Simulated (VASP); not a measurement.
Set up this calculation in VASP 6.6.1, as the native input.

```
Task                   : single point
Functional             : PBEsol
Potentials or basis    : VASP PAW PBE potentials, release 64 (Ni, S)
Cutoff                 : 520 eV
k mesh                 : 6 × 6 × 6
Occupations            : gaussian, width 0.05 eV
Spin                   : collinear spin, random start
Starting moments       : [-0.12, 0.0, 0.0] μB
Hubbard terms          : Ni d U = 6 eV
Further INCAR settings : ALGO = Normal; EDIFF = 1e-06; NBANDS = 22
```

The structure of NiS2 lies in POSCAR:

```
NiS2
1.0
    1.7117013900      0.9882512600      5.1751179600
   -1.7117013900      0.9882512600      5.1751179600
    0.0000000000     -1.9765025100      5.1751179600
Ni S
1 2
Direct
    0.0000000000      0.0000000000      0.0000000000
    0.2520000000      0.2520000000      0.2520000000
    0.7480000000      0.7480000000      0.7480000000
```

The cell was built by a generator and needn't be a form met in nature.

One way to write it, as run:

INCAR

```
SYSTEM = NiS2
PREC     = Accurate       ! precision mode
ENCUT    = 520            ! plane-wave cutoff, eV
EDIFF    = 1E-6           ! SCF threshold, eV
ISMEAR   = 0              ! smearing method
SIGMA    = 0.05           ! smearing width, eV
LREAL    = .False.        ! projectors in reciprocal space
LASPH    = .True.         ! aspherical terms in the spheres
NELM     = 120            ! most SCF steps
ALGO     = Normal         ! electronic algorithm
ISIF     = 2              ! what is computed and relaxed
LWAVE    = .False.        ! write WAVECAR
LCHARG   = .False.        ! write CHGCAR
ISPIN    = 2              ! spin polarisation
MAGMOM   = -0.12 0 0      ! initial moments
LORBIT   = 11             ! projections on sites
LMAXMIX  = 4              ! l up to which the mixer works
LDAU     = .True.         ! DFT+U
LDAUTYPE = 2            
LDAUL    = 2 -1           ! shell
LDAUU    = 6 0            ! U, eV
LDAUJ    = 0 0          
LDAUPRINT= 1            
GGA      = PS             ! functional
NBANDS   = 22             ! bands
```

KPOINTS

```
Automatic mesh
0
Gamma
  6 6 6
  0 0 0
```

Potentials or basis: VASP PAW PBE potentials, release 64 (Ni, S).

Run with:

```sh
$ cat potpaw_PBE.64/Ni/POTCAR potpaw_PBE.64/S/POTCAR > POTCAR
$ mpirun -np 1 vasp_std > vasp.out
```

Results of the run:

The pressure is -14.5 GPa and the largest force is 1.557 eV/Å. The band gap on the k mesh is none (metal or under the smearing width), the net moment is 0.00 μB per cell and the valence electrons inside the program's atomic spheres are Ni 9.39; S 3.55.

Caveat: the PAW data sets were made with another functional, which shifts forces and pressure a little.

Wall time 2.3 min on 1 thread of Intel(R) Xeon(R) Platinum 8488C (Sapphire Rapids), with other jobs on the host, peak memory 0.33 GiB.
